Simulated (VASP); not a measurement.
# O₃: anharmonic free energy of a molecule in internal coordinates

O₃, molecule in box, 3 atoms in the cell. PBE, thermodynamic integration from a harmonic reference in internal coordinates; PAW potentials O (PBE set).

Temperature (K): 300; Time per coupling point (ps): 150; Force field (from an earlier run): trained on the fly.

## Input

INCAR.step1:
```
SYSTEM = O
  PREC = Normal
  ENCUT = 400
  ISYM = 0
  ISMEAR = 0
  SIGMA = 0.05
  LWAVE = .FALSE.
  LCHARG = .FALSE.
  ML_LMLFF = .TRUE.
  ML_MODE = run
  NWRITE = 0
  IBRION = 0
  ISIF = 2
  TEBEG = 300
  POTIM = 0.7
  RANDOM_SEED = 861452 0 0
  MDALGO = 1
  ANDERSEN_PROB = 0.014
  TILAMBDA = 0.019855
  NSW = 214290
  ML_OUTBLOCK = 10
```

INCAR.step2, as INCAR.step1 but for:
```
- RANDOM_SEED = 861452 0 0
- TILAMBDA = 0.019855
+ RANDOM_SEED = 17677 0 0
+ TILAMBDA = 0.101667
```

INCAR.step3 to INCAR.step8 change the same tags again: RANDOM_SEED = 574275 0 0, 839482 0 0, 809065 0 0, 61521 0 0, 835420 0 0, 824387 0 0; TILAMBDA = 0.237234, 0.408283, 0.591717, 0.762766, 0.898333, 0.980145.

KPOINTS:
```
k-points
0
Gamma
  1 1 1
```

ICONST:
```
R 1 2 3
R 2 3 3
A 1 2 3 3
```

POSCAR:
```
O
   1.00000000000000
     7.5000000000000000    0.0000000000000000    0.0000000000000000
     0.0000000000000000    7.5000000000000000    0.0000000000000000
     0.0000000000000000    0.0000000000000000    7.0000000000000000
  O
     3
Direct
     0.6419223700249937    0.5133862973207425    0.5629919053858781
     0.5312615893588912    0.6241050349988292    0.4881362229602170
     0.4355405939151861    0.7199052322423166    0.6008559364945377
```

Commands (each step's output is kept before the next begins):
```
cat potpaw_PBE.64/O/POTCAR > POTCAR
cp ../ML_FF ML_FF
cp ../HESSEMAT HESSEMAT
cp ../POSCAR.min POSCAR
cp INCAR.step1 INCAR
mpirun -np 4 vasp_gam > vasp.out
cp ../POSCAR.min POSCAR
cp INCAR.step2 INCAR
mpirun -np 4 vasp_gam > vasp.out
cp ../POSCAR.min POSCAR
cp INCAR.step3 INCAR
mpirun -np 4 vasp_gam > vasp.out
cp ../POSCAR.min POSCAR
cp INCAR.step4 INCAR
mpirun -np 4 vasp_gam > vasp.out
cp ../POSCAR.min POSCAR
cp INCAR.step5 INCAR
mpirun -np 4 vasp_gam > vasp.out
cp ../POSCAR.min POSCAR
cp INCAR.step6 INCAR
mpirun -np 4 vasp_gam > vasp.out
cp ../POSCAR.min POSCAR
cp INCAR.step7 INCAR
mpirun -np 4 vasp_gam > vasp.out
cp ../POSCAR.min POSCAR
cp INCAR.step8 INCAR
mpirun -np 4 vasp_gam > vasp.out
```

## Result

- Anharmonic free energy (meV a molecule): 31.5
- Standard error (meV a molecule): 0.62

Integrand over the coupling parameter:

| Lambda | Weight | Integrand (meV/atom) | Standard error |
|---|---|---|---|
| 0.0199 | 0.0506 | 13.67 | 0.69 |
| 0.1017 | 0.1112 | 13.10 | 0.89 |
| 0.2372 | 0.1569 | 12.69 | 0.74 |
| 0.4083 | 0.1813 | 11.68 | 0.30 |
| 0.5917 | 0.1813 | 8.70 | 0.47 |
| 0.7628 | 0.1569 | 9.30 | 0.41 |
| 0.8983 | 0.1112 | 7.85 | 0.50 |
| 0.9801 | 0.0506 | 6.52 | 0.40 |

ICONST:
```
R 1 2 3
R 2 3 3
A 1 2 3 3
```

REPORT:
```
TILAMBDA =  0.98014500
                MDALGO =   1
         ANDERSEN_PROB =  0.01400000
               SCALING =       0
                 CNEXP =     9.000   14.000
           RANDOM_SEED =            824387                0                0

   original number of atomic DOF:          6
   number of independent constraints:      0
   number of active DOF:                   6

  Atomic velocities initialized by STEP_tb

========================================
         MD step No.      10
========================================

  >Thermodynamic Integration
              E(lambda=0)       E(lambda=1)         E(1)-E(0)
   e_ti>   -0.13509405E+02   -0.13511357E+02   -0.19520418E-02

  >Harmonic_coord
   hc> R          1.29266         1.28567
   hc> R          1.31915         1.28616
   hc> A          2.05514         2.06135

  >Energies
                    E_tot             E_pot             E_kin               EPS                ES
   e_b>   -0.13435615E+02   -0.13511357E+02    0.75741530E-01    0.00000000E+00    0.00000000E+00

  >Temperature
               T_sim     T_inst
   tmprt>    300.000    292.980

  >Thermostat, num. of collisions:                0

           RANDOM_SEED =            824387              285                0

[... 21427 further written steps ...]

========================================
         MD step No.  214290
========================================

  >Thermodynamic Integration
              E(lambda=0)       E(lambda=1)         E(1)-E(0)
   e_ti>   -0.13516545E+02   -0.13489489E+02    0.27056176E-01

  >Harmonic_coord
   hc> R          1.30056         1.28567
   hc> R          1.27938         1.28616
   hc> A          2.10655         2.06135

  >Energies
                    E_tot             E_pot             E_kin               EPS                ES
   e_b>   -0.13434987E+02   -0.13489489E+02    0.54501960E-01    0.00000000E+00    0.00000000E+00

  >Temperature
               T_sim     T_inst
   tmprt>    300.000    210.822

  >Thermostat, num. of collisions:                0

           RANDOM_SEED =            824387           785845                5
```

REPORT.step1:
```
TILAMBDA =  0.01985500
                MDALGO =   1
         ANDERSEN_PROB =  0.01400000
               SCALING =       0
                 CNEXP =     9.000   14.000
           RANDOM_SEED =            861452                0                0

   original number of atomic DOF:          6
   number of independent constraints:      0
   number of active DOF:                   6

  Atomic velocities initialized by STEP_tb

========================================
         MD step No.      10
========================================

  >Thermodynamic Integration
              E(lambda=0)       E(lambda=1)         E(1)-E(0)
   e_ti>   -0.13524127E+02   -0.13523425E+02    0.70209379E-03

  >Harmonic_coord
   hc> R          1.26369         1.28567
   hc> R          1.28363         1.28616
   hc> A          2.05843         2.06135

  >Energies
                    E_tot             E_pot             E_kin               EPS                ES
   e_b>   -0.13456688E+02   -0.13523425E+02    0.66736899E-01    0.00000000E+00    0.00000000E+00

  >Temperature
               T_sim     T_inst
   tmprt>    300.000    258.148

  >Thermostat, num. of collisions:                0

           RANDOM_SEED =            861452              285                0

[... 21427 further written steps ...]

========================================
         MD step No.  214290
========================================

  >Thermodynamic Integration
              E(lambda=0)       E(lambda=1)         E(1)-E(0)
   e_ti>   -0.13490875E+02   -0.13476615E+02    0.14260844E-01

  >Harmonic_coord
   hc> R          1.27729         1.28567
   hc> R          1.24615         1.28616
   hc> A          2.03766         2.06135

  >Energies
                    E_tot             E_pot             E_kin               EPS                ES
   e_b>   -0.13444069E+02   -0.13476615E+02    0.32545289E-01    0.00000000E+00    0.00000000E+00

  >Temperature
               T_sim     T_inst
   tmprt>    300.000    125.890

  >Thermostat, num. of collisions:                0

           RANDOM_SEED =            861452           785845                5
```

REPORT.step2:
```
TILAMBDA =  0.10166700
                MDALGO =   1
         ANDERSEN_PROB =  0.01400000
               SCALING =       0
                 CNEXP =     9.000   14.000
           RANDOM_SEED =             17677                0                0

   original number of atomic DOF:          6
   number of independent constraints:      0
   number of active DOF:                   6

  Atomic velocities initialized by STEP_tb

========================================
         MD step No.      10
========================================

  >Thermodynamic Integration
              E(lambda=0)       E(lambda=1)         E(1)-E(0)
   e_ti>   -0.13482389E+02   -0.13473974E+02    0.84151962E-02

  >Harmonic_coord
   hc> R          1.23303         1.28567
   hc> R          1.30071         1.28616
   hc> A          2.05450         2.06135

  >Energies
                    E_tot             E_pot             E_kin               EPS                ES
   e_b>   -0.13449597E+02   -0.13473974E+02    0.24376318E-01    0.00000000E+00    0.00000000E+00

  >Temperature
               T_sim     T_inst
   tmprt>    300.000     94.291

  >Thermostat, num. of collisions:                0

           RANDOM_SEED =             17677              285                0

[... 21427 further written steps ...]

========================================
         MD step No.  214290
========================================

  >Thermodynamic Integration
              E(lambda=0)       E(lambda=1)         E(1)-E(0)
   e_ti>   -0.13406051E+02   -0.13407931E+02   -0.18796857E-02

  >Harmonic_coord
   hc> R          1.23746         1.28567
   hc> R          1.35136         1.28616
   hc> A          2.12921         2.06135

  >Energies
                    E_tot             E_pot             E_kin               EPS                ES
   e_b>   -0.13316999E+02   -0.13407931E+02    0.90932350E-01    0.00000000E+00    0.00000000E+00

  >Temperature
               T_sim     T_inst
   tmprt>    300.000    351.740

  >Thermostat, num. of collisions:                0

           RANDOM_SEED =             17677           785845                5
```

REPORT.step3:
```
TILAMBDA =  0.23723400
                MDALGO =   1
         ANDERSEN_PROB =  0.01400000
               SCALING =       0
                 CNEXP =     9.000   14.000
           RANDOM_SEED =            574275                0                0

   original number of atomic DOF:          6
   number of independent constraints:      0
   number of active DOF:                   6

  Atomic velocities initialized by STEP_tb

========================================
         MD step No.      10
========================================

  >Thermodynamic Integration
              E(lambda=0)       E(lambda=1)         E(1)-E(0)
   e_ti>   -0.13520676E+02   -0.13519654E+02    0.10226242E-02

  >Harmonic_coord
   hc> R          1.25905         1.28567
   hc> R          1.28921         1.28616
   hc> A          2.07579         2.06135

  >Energies
                    E_tot             E_pot             E_kin               EPS                ES
   e_b>   -0.13456568E+02   -0.13519654E+02    0.63085188E-01    0.00000000E+00    0.00000000E+00

  >Temperature
               T_sim     T_inst
   tmprt>    300.000    244.023

  >Thermostat, num. of collisions:                0

           RANDOM_SEED =            574275              285                0

[... 21427 further written steps ...]

========================================
         MD step No.  214290
========================================

  >Thermodynamic Integration
              E(lambda=0)       E(lambda=1)         E(1)-E(0)
   e_ti>   -0.13526649E+02   -0.13516514E+02    0.10135743E-01

  >Harmonic_coord
   hc> R          1.30278         1.28567
   hc> R          1.28598         1.28616
   hc> A          2.03919         2.06135

  >Energies
                    E_tot             E_pot             E_kin               EPS                ES
   e_b>   -0.13471058E+02   -0.13516514E+02    0.45455841E-01    0.00000000E+00    0.00000000E+00

  >Temperature
               T_sim     T_inst
   tmprt>    300.000    175.830

  >Thermostat, num. of collisions:                0

           RANDOM_SEED =            574275           785846                5
```

REPORT.step4:
```
TILAMBDA =  0.40828300
                MDALGO =   1
         ANDERSEN_PROB =  0.01400000
               SCALING =       0
                 CNEXP =     9.000   14.000
           RANDOM_SEED =            839482                0                0

   original number of atomic DOF:          6
   number of independent constraints:      0
   number of active DOF:                   6

  Atomic velocities initialized by STEP_tb

========================================
         MD step No.      10
========================================

  >Thermodynamic Integration
              E(lambda=0)       E(lambda=1)         E(1)-E(0)
   e_ti>   -0.13483525E+02   -0.13477532E+02    0.59931733E-02

  >Harmonic_coord
   hc> R          1.23807         1.28567
   hc> R          1.28923         1.28616
   hc> A          2.10167         2.06135

  >Energies
                    E_tot             E_pot             E_kin               EPS                ES
   e_b>   -0.13453565E+02   -0.13477532E+02    0.23966074E-01    0.00000000E+00    0.00000000E+00

  >Temperature
               T_sim     T_inst
   tmprt>    300.000     92.704

  >Thermostat, num. of collisions:                0

           RANDOM_SEED =            839482              285                0

[... 21427 further written steps ...]

========================================
         MD step No.  214290
========================================

  >Thermodynamic Integration
              E(lambda=0)       E(lambda=1)         E(1)-E(0)
   e_ti>   -0.13493748E+02   -0.13469958E+02    0.23789756E-01

  >Harmonic_coord
   hc> R          1.25363         1.28567
   hc> R          1.26786         1.28616
   hc> A          2.10217         2.06135

  >Energies
                    E_tot             E_pot             E_kin               EPS                ES
   e_b>   -0.13340167E+02   -0.13469958E+02    0.12979169E+00    0.00000000E+00    0.00000000E+00

  >Temperature
               T_sim     T_inst
   tmprt>    300.000    502.054

  >Thermostat, num. of collisions:                0

           RANDOM_SEED =            839482           785845                5
```

REPORT.step5:
```
TILAMBDA =  0.59171700
                MDALGO =   1
         ANDERSEN_PROB =  0.01400000
               SCALING =       0
                 CNEXP =     9.000   14.000
           RANDOM_SEED =            809065                0                0

   original number of atomic DOF:          6
   number of independent constraints:      0
   number of active DOF:                   6

  Atomic velocities initialized by STEP_tb

========================================
         MD step No.      10
========================================

  >Thermodynamic Integration
              E(lambda=0)       E(lambda=1)         E(1)-E(0)
   e_ti>   -0.13525431E+02   -0.13525012E+02    0.41936932E-03

  >Harmonic_coord
   hc> R          1.26965         1.28567
   hc> R          1.29369         1.28616
   hc> A          2.03619         2.06135

  >Energies
                    E_tot             E_pot             E_kin               EPS                ES
   e_b>   -0.13476129E+02   -0.13525012E+02    0.48883298E-01    0.00000000E+00    0.00000000E+00

  >Temperature
               T_sim     T_inst
   tmprt>    300.000    189.088

  >Thermostat, num. of collisions:                0

           RANDOM_SEED =            809065              285                0

[... 21427 further written steps ...]

========================================
         MD step No.  214290
========================================

  >Thermodynamic Integration
              E(lambda=0)       E(lambda=1)         E(1)-E(0)
   e_ti>   -0.13529901E+02   -0.13516887E+02    0.13013640E-01

  >Harmonic_coord
   hc> R          1.29507         1.28567
   hc> R          1.27845         1.28616
   hc> A          2.03986         2.06135

  >Energies
                    E_tot             E_pot             E_kin               EPS                ES
   e_b>   -0.13496572E+02   -0.13516887E+02    0.20315474E-01    0.00000000E+00    0.00000000E+00

  >Temperature
               T_sim     T_inst
   tmprt>    300.000     78.583

  >Thermostat, num. of collisions:                0

           RANDOM_SEED =            809065           785846                5
```

REPORT.step6:
```
TILAMBDA =  0.76276600
                MDALGO =   1
         ANDERSEN_PROB =  0.01400000
               SCALING =       0
                 CNEXP =     9.000   14.000
           RANDOM_SEED =             61521                0                0

   original number of atomic DOF:          6
   number of independent constraints:      0
   number of active DOF:                   6

  Atomic velocities initialized by STEP_tb

========================================
         MD step No.      10
========================================

  >Thermodynamic Integration
              E(lambda=0)       E(lambda=1)         E(1)-E(0)
   e_ti>   -0.13488729E+02   -0.13491486E+02   -0.27570159E-02

  >Harmonic_coord
   hc> R          1.31952         1.28567
   hc> R          1.30181         1.28616
   hc> A          2.01039         2.06135

  >Energies
                    E_tot             E_pot             E_kin               EPS                ES
   e_b>   -0.13457851E+02   -0.13491486E+02    0.33635043E-01    0.00000000E+00    0.00000000E+00

  >Temperature
               T_sim     T_inst
   tmprt>    300.000    130.105

  >Thermostat, num. of collisions:                0

           RANDOM_SEED =             61521              285                0

[... 21427 further written steps ...]

========================================
         MD step No.  214290
========================================

  >Thermodynamic Integration
              E(lambda=0)       E(lambda=1)         E(1)-E(0)
   e_ti>   -0.13494218E+02   -0.13489588E+02    0.46300526E-02

  >Harmonic_coord
   hc> R          1.28781         1.28567
   hc> R          1.24703         1.28616
   hc> A          2.10801         2.06135

  >Energies
                    E_tot             E_pot             E_kin               EPS                ES
   e_b>   -0.13418897E+02   -0.13489588E+02    0.70691002E-01    0.00000000E+00    0.00000000E+00

  >Temperature
               T_sim     T_inst
   tmprt>    300.000    273.443

  >Thermostat, num. of collisions:                0

           RANDOM_SEED =             61521           785845                5
```

REPORT.step7:
```
TILAMBDA =  0.89833300
                MDALGO =   1
         ANDERSEN_PROB =  0.01400000
               SCALING =       0
                 CNEXP =     9.000   14.000
           RANDOM_SEED =            835420                0                0

   original number of atomic DOF:          6
   number of independent constraints:      0
   number of active DOF:                   6

  Atomic velocities initialized by STEP_tb

========================================
         MD step No.      10
========================================

  >Thermodynamic Integration
              E(lambda=0)       E(lambda=1)         E(1)-E(0)
   e_ti>   -0.13492752E+02   -0.13495715E+02   -0.29630661E-02

  >Harmonic_coord
   hc> R          1.30342         1.28567
   hc> R          1.29531         1.28616
   hc> A          2.12711         2.06135

  >Energies
                    E_tot             E_pot             E_kin               EPS                ES
   e_b>   -0.13457647E+02   -0.13495715E+02    0.38068349E-01    0.00000000E+00    0.00000000E+00

  >Temperature
               T_sim     T_inst
   tmprt>    300.000    147.254

  >Thermostat, num. of collisions:                0

           RANDOM_SEED =            835420              285                0

[... 21427 further written steps ...]

========================================
         MD step No.  214290
========================================

  >Thermodynamic Integration
              E(lambda=0)       E(lambda=1)         E(1)-E(0)
   e_ti>   -0.13534375E+02   -0.13489778E+02    0.44597252E-01

  >Harmonic_coord
   hc> R          1.28612         1.28567
   hc> R          1.28866         1.28616
   hc> A          2.05232         2.06135

  >Energies
                    E_tot             E_pot             E_kin               EPS                ES
   e_b>   -0.13450623E+02   -0.13489778E+02    0.39154552E-01    0.00000000E+00    0.00000000E+00

  >Temperature
               T_sim     T_inst
   tmprt>    300.000    151.456

  >Thermostat, num. of collisions:                0

           RANDOM_SEED =            835420           785845                5
```

Limits: ML_FF is the force field of an earlier training run on this subject; POSCAR.min is its relaxed minimum; HESSEMAT holds the Hessian at that minimum; forces come from a force field fitted to DFT on this subject alone; the box is small, so the result also holds how the molecule's energy changes with its orientation towards its periodic images, which isn't anharmonicity.

VASP 6.6.1 took 413 s on 4 cores (Intel Xeon Platinum 8488C (Sapphire Rapids)), a shared host.
